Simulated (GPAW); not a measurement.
## Core-hole calculation of the Li K edge in LiF (Griceite, Fm-3m)

Aim: the dependence of the Li K near-edge features of LiF (Griceite, Fm-3m) on volume.

Method: X-ray absorption from dipole matrix elements to empty bands, plane-wave PAW PBE, in GPAW 26.7.0.

### 1. The starting structure

It takes space group Fm-3m (No. 225, cubic). The conventional cell has a = 4.028 Å, b = 4.028 Å, c = 4.028 Å, α = 90.00°, β = 90.00°, γ = 90.00°. Nearest to F lie 6 Li at 2.01 Å. Li has 6 F at 2.01 Å nearest. Farther neighbours and most contacts between anions are not listed.

Structure file:

```cif
data_structure
_symmetry_space_group_name_H-M 'Fm-3m'
_symmetry_Int_Tables_number 225
_cell_length_a 4.0280
_cell_length_b 4.0280
_cell_length_c 4.0280
_cell_angle_alpha 90.000
_cell_angle_beta 90.000
_cell_angle_gamma 90.000
_cell_volume 65.35
loop_
_atom_site_label
_atom_site_type_symbol
_atom_site_symmetry_multiplicity
_atom_site_Wyckoff_symbol
_atom_site_fract_x
_atom_site_fract_y
_atom_site_fract_z
_atom_site_occupancy
F1 F 4 b 0.50000 0.00000 0.00000 1
Li1 Li 4 a 0.00000 0.00000 0.00000 1
```

### 2. The field without a hole

The ground state comes first: it tells whether the system has a gap, which decides how the excited electron is treated.

scf.py reads:

```python
import numpy as np
from ase import Atoms
from ase.parallel import parprint, paropen
from gpaw import GPAW, PW, FermiDirac, Mixer, MixerDif, setup_paths
from gpaw.test import gen
setup_paths.insert(0, '.')
gen('Li', name='nch1s', xcname='PBE', corehole=(1, 0, 0), write_xml=True)
from gpaw.mpi import world
world.barrier()

atoms = Atoms('FLi',
    cell=[[0, 2.014, 2.014],
     [2.014, 0, 2.014],
     [2.014, 2.014, 0]],
    scaled_positions=[[0.5, 0.5, 0.5],
     [0, 0, 0]],
    pbc=True)
atoms.calc = calc = GPAW(legacy_gpaw=True, mode=PW(500, force_complex_dtype=True), xc='PBE', setups={1: 'nch1s'},
    kpts={'size': (11, 11, 11), 'gamma': True}, occupations=FermiDirac(0.05),
    charge=0, mixer=Mixer(0.1, 5, 50), maxiter=150,
    convergence={'density': 0.0001, 'eigenstates': 1e-6}, txt='scf.txt')
energy = atoms.get_potential_energy() + calc.get_reference_energy()
ef = calc.get_fermi_level()
out = dict(energy=energy, fermi=ef, forces=atoms.get_forces().tolist())
parprint(f'all-electron energy {energy:.4f} eV, Fermi level {ef:.4f} eV')
ev = np.array([[calc.get_eigenvalues(k, s) for k in range(len(calc.get_ibz_k_points()))] for s in range(calc.get_number_of_spins())])
out['homo'], out['lumo'], out['counts'] = ev[ev < ef].max(), ev[ev > ef].min(), sorted(set((ev < ef).sum((0, 2)).tolist()))
out['filled'] = (ev[:, 0] < ef).sum(1).tolist()
import json
with paropen('out.json', 'w') as f:
    json.dump(out, f)
```

The run is started by

```console
$ OMP_NUM_THREADS=1 mpirun -n 4 gpaw python scf.py
```

Numbers of over 12 decimals in the logs are rounded to 6 here.

The log of the run:

```text
Input parameters:
  convergence: {density: 0.0001,
                eigenstates: 1e-06}
  kpts: {gamma: True,
         size: (11, 11, 11)}
  maxiter: 150
  mixer: {backend: pulay,
          beta: 0.1,
          method: separate,
          nmaxold: 5,
          weight: 50}
  mode: {ecut: 500.0,
         force_complex_dtype: True,
         name: pw}
  occupations: {fixmagmom: False,
                name: fermi-dirac,
                width: 0.05}
  setups: {1: nch1s}
  xc: PBE

Initialize ...

[... PAW data sets ...]

Reference energy: -2916.868629  # eV

Spin-paired calculation

[... convergence settings ...]
Symmetries present (total): 48
  [... symmetry matrices ...]

1331 k-points: 11 x 11 x 11 Monkhorst-Pack grid
56 k-points in the irreducible part of the Brillouin zone
       k-points in crystal coordinates                weights
   0:     0.00000000    0.00000000    0.00000000          1/1331
   1:     0.09090909    0.09090909    0.00000000          6/1331
   2:     0.09090909    0.09090909    0.09090909          8/1331
   3:     0.18181818    0.09090909    0.09090909         12/1331
   4:     0.18181818    0.18181818    0.00000000          6/1331
   5:     0.18181818    0.18181818    0.09090909         24/1331
   6:     0.18181818    0.18181818    0.18181818          8/1331
   7:     0.27272727    0.18181818    0.09090909         24/1331
   8:     0.27272727    0.18181818    0.18181818         24/1331
   9:     0.27272727    0.27272727    0.00000000          6/1331
          ...
  55:     0.45454545    0.45454545    0.45454545          8/1331

Wave functions: Plane wave expansion
  Cutoff energy: 500.000 eV
  Number of coefficients (min, max): 407, 428
  Pulay-stress correction: 0.000000 eV/Ang^3 (de/decut=0.000000)
  Using FFTW library
  Wavefunction extrapolation:
    Improved wavefunction reuse through dual PAW basis

Occupation numbers: Fermi-Dirac:
  width: 0.0500  # eV

Eigensolver
   Davidson(niter=2)

Densities:
  Coarse grid: 15*15*15 grid
  Fine grid: 30*30*30 grid
  Total Charge: 0.000000

Density mixing:
  Method: separate
  Backend: pulay
  Linear mixing parameter: 0.1
  old densities: 5
  Width of damping distribution: 1.1
  Damping of long wavelength oscillations: 50

[... Hamiltonian set-up ...]
Number of atoms: 2
Number of atomic orbitals: 8
Number of bands in calculation: 8
Number of valence electrons: 8
Bands to converge: occupied

... initialized

Initializing position-dependent things.

Density initialized from atomic densities
Creating initial wave functions:
  8 bands from LCAO basis set

              F

       Li

Atomic positions and initial magnetic moments

Positions:
   0 F      2.014000    2.014000    2.014000    ( 0.0000,  0.0000,  0.0000)
   1 Li     0.000000    0.000000    0.000000    ( 0.0000,  0.0000,  0.0000)

Unit cell:
           periodic     x           y           z      points  spacing
  1. axis:    yes    0.000000    2.014000    2.014000    15     0.1550
  2. axis:    yes    2.014000    0.000000    2.014000    15     0.1550
  3. axis:    yes    2.014000    2.014000    0.000000    15     0.1550

  Lengths:   2.848226   2.848226   2.848226
  Angles:   60.000000  60.000000  60.000000

Effective grid spacing dv^(1/3) = 0.1692

iter:   1    -9.652851
iter:   2    -9.543845   -1.98  -1.15
iter:   3    -9.435025   -1.50  -1.22
iter:   4    -9.452126   -3.13  -1.43
iter:   5    -9.454650   -3.76  -2.02
iter:   6    -9.454710c  -4.36  -2.81
iter:   7    -9.454621c  -4.60  -3.08
iter:   8    -9.454621c  -6.86c -4.07c

Converged after 8 iterations.

Dipole moment: (0.000000, 0.000000, 0.000000) |e|*Ang

Energy contributions relative to reference atoms: (reference = -2916.868629)

Kinetic:        +10.954849
Potential:      -10.825545
External:        +0.000000
XC:              -9.820572
Entropy (-ST):   -0.000000
Local:           +0.236647
SIC:             +0.000000
--------------------------
Free energy:     -9.454621
Extrapolated:    -9.454621

Showing only first 2 kpts
 Kpt  Band  Eigenvalues  Occupancy
  0     2     -0.68990    2.00000
  0     3     -0.68990    2.00000
  0     4      8.36237    0.00000
  0     5     23.28037    0.00000

  1     2     -0.77287    2.00000
  1     3     -0.77232    2.00000
  1     4      8.70716    0.00000
  1     5     21.59184    0.00000

Fermi level: 2.71951

Gap: 9.051 eV
Transition (v -> c):
  (s=0, k=3, n=3, [0.18, 0.09, 0.09]) -> (s=0, k=0, n=4, [0.00, 0.00, 0.00])
Direct/indirect transitions are different
Direct gap: 9.052 eV
Transition at: (s=0, k=0, n=3, [0.00, 0.00, 0.00])

Forces in eV/Ang:
  0 F     0.00000    0.00000    0.00000
  1 Li    0.00000   -0.00000   -0.00000
Scalar-relativistic atomic PBE calculation for Li (Lithium, Z=3)
Core hole in 1s state (1s occupation: 2.0)
300 radial gridpoints.
|------------------------------------------------|
|------------------------------------------------|
[... the atom generator's iteration count ...]

Energy contributions:
-------------------------
Kinetic:       +7.404214
XC:            -1.787076
Potential:    -13.069454
-------------------------
Total:         -7.452316

state      eigenvalue         ekin         rmax
-----------------------------------------------
1s^2.0 :    -1.905612     3.585908        0.361
2s^1.0 :    -0.105634     0.232398        3.134
2p^0.0 :    -0.040062     0.135543        3.841
-----------------------------------------------
(units: Bohr and Hartree)

Generating PAW setup
Kinetic energy of the core from tauc = 7.172750
Cutoffs:
rc(s)=2.000
rc(p)=2.000
rc(d)=2.000
rc(vbar)=1.800
rc(comp)=2.000
rc(nct)=2.000

Kinetic energy of the core states: 7.171816
Charge: 0.0
Core electrons: 2.0
Valence electrons: 1.0
Pseudo-core charge: 0.160290
Shape function alpha=2.500
Pseudo-electron charge 1.157039
state    eigenvalue         norm
--------------------------------
2s(1) :    -0.105634     0.996748
*s    :     0.894366
2p(0) :    -0.040062     0.995801
*p    :     0.959938
*d    :     0.000000
--------------------------------

Diagonalizing with gridspacing h=0.050

state   all-electron     PAW
-------------------------------
2s:      -0.105634    -0.105613
2p:      -0.040062    -0.039956
*d:                    0.026585
*f:                    0.060870
-------------------------------
all-electron energy -2926.3233 eV, Fermi level 2.7195 eV
```

Elapsed: 2.9 s, on 4 MPI ranks of Arm Neoverse V2, shared host; peak memory 0.15 GiB; 11 s of CPU time.

The mesh shows a gap of 9.05 eV, so the hole is first treated in a charged cell, without the excited electron.

### 3. Reference energy of the supercell

The photon energy needs a difference of total energies, so the cell and mesh of the coming hole run are first run without a hole.

scf.py: that of step 2 with these lines changed.

```diff
@@ -10,11 +10,25 @@
 
-atoms = Atoms('FLi',
-    cell=[[0, 2.014, 2.014],
-     [2.014, 0, 2.014],
-     [2.014, 2.014, 0]],
-    scaled_positions=[[0.5, 0.5, 0.5],
-     [0, 0, 0]],
+atoms = Atoms('F8Li8',
+    cell=[[0, 4.028, 4.028],
+     [4.028, 0, 4.028],
+     [4.028, 4.028, 0]],
+    scaled_positions=[[0.25, 0.25, 0.25],
+     [0.25, 0.25, 0.75],
+     [0.25, 0.75, 0.25],
+     [0.75, 0.25, 0.25],
+     [0.25, 0.75, 0.75],
+     [0.75, 0.25, 0.75],
+     [0.75, 0.75, 0.25],
+     [0.75, 0.75, 0.75],
+     [0, 0, 0],
+     [0, 0, 0.5],
+     [0, 0.5, 0],
+     [0.5, 0, 0],
+     [0, 0.5, 0.5],
+     [0.5, 0, 0.5],
+     [0.5, 0.5, 0],
+     [0.5, 0.5, 0.5]],
     pbc=True)
-atoms.calc = calc = GPAW(legacy_gpaw=True, mode=PW(500, force_complex_dtype=True), xc='PBE', setups={1: 'nch1s'},
-    kpts={'size': (11, 11, 11), 'gamma': True}, occupations=FermiDirac(0.05),
+atoms.calc = calc = GPAW(legacy_gpaw=True, mode=PW(500, force_complex_dtype=True), xc='PBE', setups={8: 'nch1s'},
+    kpts={'size': (4, 4, 4), 'gamma': True}, occupations=FermiDirac(0.02),
     charge=0, mixer=Mixer(0.1, 5, 50), maxiter=150,
```

The log of the run:

```text
Input parameters:
  convergence: {density: 0.0001,
                eigenstates: 1e-06}
  kpts: {gamma: True,
         size: (4, 4, 4)}
  maxiter: 150
  mixer: {backend: pulay,
          beta: 0.1,
          method: separate,
          nmaxold: 5,
          weight: 50}
  mode: {ecut: 500.0,
         force_complex_dtype: True,
         name: pw}
  occupations: {fixmagmom: False,
                name: fermi-dirac,
[...]
--------------------------------
2s(1) :    -0.105634     0.996748
*s    :     0.894366
2p(0) :    -0.040062     0.995801
*p    :     0.959938
*d    :     0.000000
--------------------------------

Diagonalizing with gridspacing h=0.050

state   all-electron     PAW
-------------------------------
2s:      -0.105634    -0.105613
2p:      -0.040062    -0.039956
*d:                    0.026585
*f:                    0.060870
-------------------------------
all-electron energy -23410.3659 eV, Fermi level 2.7200 eV
[key lines of the parts left out:]
Converged after 10 iterations.
Dipole moment: (0.000000, 0.000000, -0.000000) |e|*Ang
Free energy:    -75.417033
Fermi level: 2.72003
```

Run time: 8.9 s. Hardware: 4 MPI ranks; peak memory 0.26 GiB; 35 s of CPU time.

Reference energy: -23410.366 eV with the cores included.

(Part 1 of 3 ends here.)

[Banner, clock and machine lines of the logs are left out without a mark of their own.]

[Logs are printed without paths, hosts, clocks, repeated set-up lines and the standing remarks that a program may print on its own settings, such as how far it seeks lower states.]

[Hosts, paths, dates, database ids (printed as entryN), source tags and the programs' standing remarks are cut or masked in the printed files.]

[Lists of maxima count a maximum above −3 eV only where it reaches 4 % of the highest in the window and stands out from its surroundings by 2 % of it (1.5 % where it reaches 55 %); shoulders and weaker maxima are passed over, and of the rest the first, up to two pre-edge ones and the few strongest are named.]
